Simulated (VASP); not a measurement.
Set up this calculation in VASP 6.6.1, as the native input.

* Task: single point
* Functional: PBE
* Potentials or basis: VASP PAW PBE potentials, release 64 (Y_sv)
* Cutoff: 520 eV
* k mesh: 15 × 15 × 4
* Occupations: gaussian, width 0.6 eV
* Spin: no spin polarisation
* Dipole correction: no
* Further INCAR settings: ALGO = Normal; EDIFF = 1e-06; NBANDS = 54

The structure of Y (an interface model) lies in POSCAR:

```
Y                                       
1.0
    3.6447193500      0.0000000000      0.0000000000
   -1.8223596800      3.1564196000      0.0000000000
    0.0000000000      0.0000000000     22.8185979305
  Y             
     8
Direct
     0.0000000000000000    0.0000000000000000    0.0004589918776446
     0.3333330000000032    0.6666669999999968    0.1250000000000000
     0.0000000000000000    0.0000000000000000    0.2495410081223554
     0.3333330000000032    0.6666669999999968    0.3750000000000000
     0.6666669999999968    0.3333330000000032    0.5004589918776446
     0.3333330000000032    0.6666669999999968    0.6250000000000000
     0.6666669999999968    0.3333330000000032    0.7495410081223554
     0.3333330000000032    0.6666669999999968    0.8750000000000000
```

The cell was built by a generator and needn't be a form met in nature.

These files were run (other wordings do the same):

INCAR

```
SYSTEM = Y
PREC = Accurate
ENCUT = 520
EDIFF = 1E-6
ISMEAR = 0
SIGMA = 0.6
LREAL = .FALSE.
LASPH = .TRUE.
NELM = 60
ALGO = Normal
ISIF = 2
LWAVE = .FALSE.
LCHARG = .FALSE.
GGA = PE
NBANDS = 54
KPAR = 2
```

KPOINTS

```
regular mesh
0
G
  15 15 4
  0 0 0
```

Potentials or basis: VASP PAW PBE potentials, release 64 (Y_sv).

The run is started by

```console
$ cat potpaw_PBE.64/Y_sv/POTCAR > POTCAR
$ mpirun -np 2 vasp_std > vasp.out
```

Results of the run:

| Quantity | Value |
| --- | --- |
| Pressure | 0.4 GPa |
| Largest force | 0.020 eV/Å |
| Band gap on the k mesh | none (metal or under the smearing width) |

Wall time 23 min on 2 MPI ranks on AMD EPYC 7R13 Processor (Zen 3) (shared host), peak memory 0.9 GiB a rank.
